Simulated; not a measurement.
Theory: DFT PBE, scalar-relativistic, plane waves, PAW. Cutoff 420 eV, Γ-centred meshes of about 0.25 Å⁻¹ or finer for metals and 0.3 Å⁻¹ for insulators (2π included), Gaussian smearing. No spin polarisation.

Relaxed structures of ZrNb2B4, with energies over the first row. Coordination counts B atoms around Nb and Zr (those within 1.25 times the shortest such distance or 1.15 times the sum of covalent radii, 1.27 where that leaves under three; a plus sign parts nearer from farther groups; a slash parts the counts of unlike sites).

```tsv
#	form	sites	V (Å³/atom)	coordination	ΔE (meV/atom)
1	Immm	Zr 2b; Nb 4i; B 4j, 4i	11.0	Zr 12, Nb 7	0
2	R-3m	Zr 3a; Nb 6c; B 6c, 6c	11.2	Zr 12, Nb 6	91
3	R3m	Zr 3a; Nb 3a, 3a; B 3a, 3a, 3a, 3a	11.3	Zr 6, Nb 6/12	150
```

A further structure, relaxed alike:

```cif
data_structure
_symmetry_space_group_name_H-M 'P 1'
_symmetry_Int_Tables_number 1
_cell_length_a 7.5753
_cell_length_b 7.5753
_cell_length_c 7.5753
_cell_angle_alpha 155.882
_cell_angle_beta 154.213
_cell_angle_gamma 35.598
_cell_volume 77.18
loop_
_atom_site_label
_atom_site_type_symbol
_atom_site_fract_x
_atom_site_fract_y
_atom_site_fract_z
_atom_site_occupancy
Zr1 Zr 0.18661 0.18661 0.00000 1
Nb1 Nb 0.82075 0.82075 0.00000 1
Nb2 Nb 0.99935 0.49935 0.50000 1
B1 B 0.43622 0.93622 0.50000 1
B2 B 0.56191 0.06191 0.50000 1
B3 B 0.62479 0.62479 0.00000 1
B4 B 0.37036 0.37036 0.00000 1
```

Question: Place it among the others.

Answer: It falls between rows 1 and 2, 68 meV/atom above row 1, with space group Imm2 (No. 44) and 11.0 Å³/atom. Counting B atoms around Nb and Zr, this cell has Zr 7, Nb 6+1/12 and row 1 has Zr 12, Nb 7. This cell and row 1 both hold B–B chains. Around Zr lie 6 B at 2.47–2.48 Å, 1 B at 2.65 Å, 6 Nb at 3.02–3.13 Å and 2 Zr at 3.17 Å; Nb on its first site has 6 B at 2.37–2.42 Å, 1 B at 2.83 Å, 4 Zr at 3.02 Å and 4 Nb at 3.02–3.17 Å; around Nb on its second site lie 12 B at 2.48–2.51 Å, 4 Nb at 3.02–3.17 Å and 2 Zr at 3.13 Å; around B on its first site lie 3 B at 1.81–1.85 Å and 6 Nb at 2.37–2.49 Å; 3 more sites not described.

The k mesh leaves some 4 meV/atom of noise in the energy of each metallic cell. Trial moments fell under 0.15 μB along the way in Immm, Imm2, R-3m and R3m; another start might hold them. With atoms moved at random, row 1 and the further cell came back. Row 2 and row 3 had no clear such test and can be saddle points.

Wall times, where recorded: PBE single point (4 runs, 7 atoms), 18 to 60 s each on one thread; PBE cell relaxation (4 runs, 7 atoms), 1.8 to 6.4 min each on one thread; PBE phonon run, 14 min on 3 threads. They ran on Intel Xeon Platinum 8488C (Sapphire Rapids). Launch command of the longest: `dft run input.yaml --threads 3 --pin off --max-ram 7680MiB --backend cpu --events-out ev --progress --plain --runs-dir out`. The times give a sense of scale, and aren't a controlled comparison. The hosts were shared, so the times are rough. The program was a development build.
